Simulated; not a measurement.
Geometry optimisation: input, command and trajectory.

```yaml
crystal:
  lattice:
    - [4.9776697209, 0.0, 0.0]
    - [0.0, 4.9776697209, 0.0]
    - [0.0, 0.0, 4.9776697209]
  atoms:
    - { symbol: Hf, position: [0.0, 0.0, 0.0] }
    - { symbol: Hf, position: [0.5, 0.5, 0.5] }
    - { symbol: Ir, position: [0.0, 0.5, 0.25] }
    - { symbol: Ir, position: [0.0, 0.5, 0.75] }
    - { symbol: Ir, position: [0.25, 0.0, 0.5] }
    - { symbol: Ir, position: [0.75, 0.0, 0.5] }
    - { symbol: Ir, position: [0.5, 0.75, 0.0] }
    - { symbol: Ir, position: [0.5, 0.25, 0.0] }
basis:
  ecutwfc: 420
kpoints:
  mp_grid: { grid: [4, 4, 4] }
hamiltonian:
  xc: pbe
scf:
  occupations: { method: gaussian, width: 0.1 }
  lower_state_search: "off"
output:
  forces: true
  stress: true
  eigenvalues: true
relax:
  adjacent_minimum: "off"
  f_tol: 0.04
  max_steps: 70
  cell: { stress_tol: 0.4 }
```

```bash
dft run input.yaml --threads 1 --pin off --max-ram 2560MiB --backend cpu --events-out ev --progress --plain --runs-dir out
```

Level of theory: DFT PBE, scalar-relativistic, plane waves, PAW.

Of 5 frames 5 are shown, positions in Å and forces in eV/Å; the SCF threshold varies from step to step. Steps run on the plane waves of an earlier cell, with a Pulay correction in the pressure. The basis is chosen afresh for the last frame, the zero of the energies, and at times for earlier ones too; energy and pressure step there, also at an unchanged geometry. The mark taken_back stands on steps that the optimiser undid.

```xyz
8
Lattice="4.9777 0.0000 0.0000 0.0000 4.9777 0.0000 0.0000 0.0000 4.9777" Properties=species:S:1:pos:R:3:forces:R:3 pbc="T T T" step=1 free_energy_over_end_meV_per_atom=54.99 pressure_GPa=18.24
Hf    0.0000    0.0000    0.0000    0.0000    0.0000    0.0000
Hf    2.4888    2.4888    2.4888    0.0000    0.0000    0.0000
Ir    0.0000    2.4888    1.2444    0.0000    0.0000    0.0000
Ir    0.0000    2.4888    3.7333    0.0000    0.0000    0.0000
Ir    1.2444    0.0000    2.4888    0.0000    0.0000    0.0000
Ir    3.7333    0.0000    2.4888    0.0000    0.0000    0.0000
Ir    2.4888    3.7333    0.0000    0.0000    0.0000    0.0000
Ir    2.4888    1.2444    0.0000    0.0000    0.0000    0.0000
8
Lattice="5.2203 0.0000 0.0000 0.0000 5.2203 0.0000 0.0000 0.0000 5.2203" Properties=species:S:1:pos:R:3:forces:R:3 pbc="T T T" step=2 free_energy_over_end_meV_per_atom=72.26 pressure_GPa=-15.86 taken_back
Hf    0.0000    0.0000    0.0000    0.0000    0.0000    0.0000
Hf    2.6102    2.6102    2.6102    0.0000    0.0000    0.0000
Ir    0.0000    2.6102    1.3051    0.0000    0.0000    0.0000
Ir    0.0000    2.6102    3.9152    0.0000    0.0000    0.0000
Ir    1.3051    0.0000    2.6102    0.0000    0.0000    0.0000
Ir    3.9152    0.0000    2.6102    0.0000    0.0000    0.0000
Ir    2.6102    3.9152    0.0000    0.0000    0.0000    0.0000
Ir    2.6102    1.3051    0.0000    0.0000    0.0000    0.0000
8
Lattice="5.0960 0.0000 0.0000 0.0000 5.0960 0.0000 0.0000 0.0000 5.0960" Properties=species:S:1:pos:R:3:forces:R:3 pbc="T T T" step=3 free_energy_over_end_meV_per_atom=0.88 pressure_GPa=-1.41
Hf    0.0000    0.0000    0.0000    0.0000    0.0000    0.0000
Hf    2.5480    2.5480    2.5480    0.0000    0.0000    0.0000
Ir    0.0000    2.5480    1.2740    0.0000    0.0000    0.0000
Ir    0.0000    2.5480    3.8220    0.0000    0.0000    0.0000
Ir    1.2740    0.0000    2.5480    0.0000    0.0000    0.0000
Ir    3.8220    0.0000    2.5480    0.0000    0.0000    0.0000
Ir    2.5480    3.8220    0.0000    0.0000    0.0000    0.0000
Ir    2.5480    1.2740    0.0000    0.0000    0.0000    0.0000
8
Lattice="5.0863 0.0000 0.0000 0.0000 5.0863 0.0000 0.0000 0.0000 5.0863" Properties=species:S:1:pos:R:3:forces:R:3 pbc="T T T" step=4 free_energy_over_end_meV_per_atom=0.41 pressure_GPa=-0.04
Hf    0.0000    0.0000    0.0000    0.0000    0.0000    0.0000
Hf    2.5431    2.5431    2.5431    0.0000    0.0000    0.0000
Ir    0.0000    2.5431    1.2716    0.0000    0.0000    0.0000
Ir    0.0000    2.5431    3.8147    0.0000    0.0000    0.0000
Ir    1.2716    0.0000    2.5431    0.0000    0.0000    0.0000
Ir    3.8147    0.0000    2.5431    0.0000    0.0000    0.0000
Ir    2.5431    3.8147    0.0000    0.0000    0.0000    0.0000
Ir    2.5431    1.2716    0.0000    0.0000    0.0000    0.0000
8
Lattice="5.0863 0.0000 0.0000 0.0000 5.0863 0.0000 0.0000 0.0000 5.0863" Properties=species:S:1:pos:R:3:forces:R:3 pbc="T T T" step=5 free_energy_over_end_meV_per_atom=0.00 pressure_GPa=-0.07
Hf    0.0000    0.0000    0.0000    0.0000    0.0000    0.0000
Hf    2.5431    2.5431    2.5431    0.0000    0.0000    0.0000
Ir    0.0000    2.5431    1.2716    0.0000    0.0000    0.0000
Ir    0.0000    2.5431    3.8147    0.0000    0.0000    0.0000
Ir    1.2716    0.0000    2.5431    0.0000    0.0000    0.0000
Ir    3.8147    0.0000    2.5431    0.0000    0.0000    0.0000
Ir    2.5431    3.8147    0.0000    0.0000    0.0000    0.0000
Ir    2.5431    1.2716    0.0000    0.0000    0.0000    0.0000
```

The start puts this composition into another compound's structure type, which needn't suit it. At the end the space group is Pm-3n (tolerance 0.05 Å).

It took 25 s on 1 thread of Intel(R) Xeon(R) 6975P-C (Granite Rapids), on a shared host, peak memory 0.52 GiB.

The k mesh is coarse. Spin–orbit coupling is left out, which can shift energies with elements as heavy as these.